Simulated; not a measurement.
**What a trial cell of ZrMo₃ relaxes into**

The calculation used DFT PBE, scalar-relativistic, plane waves, PAW. Cutoff 420 eV, Γ-centred k mesh, Gaussian smearing, no spin polarisation in the final step.

A relaxed cell is given with its space group left out.

```yaml
crystal:
  lattice:
    - [4.65284, 0.00000, 0.00000]
    - [-2.32642, 4.02948, 0.00000]
    - [0.00000, 0.00000, 4.89166]
  atoms:
    - { symbol: Zr, position: [0.00000, 0.00000, 0.00000] }
    - { symbol: Mo, position: [0.00000, 0.00000, 0.50000] }
    - { symbol: Mo, position: [0.33333, 0.66667, 0.00000] }
    - { symbol: Mo, position: [0.66667, 0.33333, 0.00000] }
```

The zero of energy is the elements' standard structures at the same level; no fitted shifts are applied.

Problem. What space group does it have?

Solution. P6/mmm (No. 191). Conventional cell: a = 4.653 Å, c = 4.892 Å. Around Zr lie 2 Mo at 2.45 Å and 6 Mo at 2.69 Å; Mo on Wyckoff site b (1 atom of the primitive cell) has 2 Zr at 2.45 Å; around Mo on Wyckoff site c (2 atoms of the primitive cell) lie 3 Mo at 2.69 Å and 3 Zr at 2.69 Å.

Problem. What is its formation energy per atom?

Solution. 2.01 eV/atom.

Problem. Is it a metal?

Solution. Yes, bands cross the Fermi level on the 12×12×10 mesh.

The final run used a 12×12×10 mesh on its 4-atom cell and 0.10 eV smearing. The k mesh leaves about 4 meV/atom of noise in metals. The cell came from a trial start, so ZrMo₃ may not exist in this structure.

Cost: 3 runs of about 3.5 core-minutes in all, on AMD EPYC 7R43 (Zen 3) (shared hosts).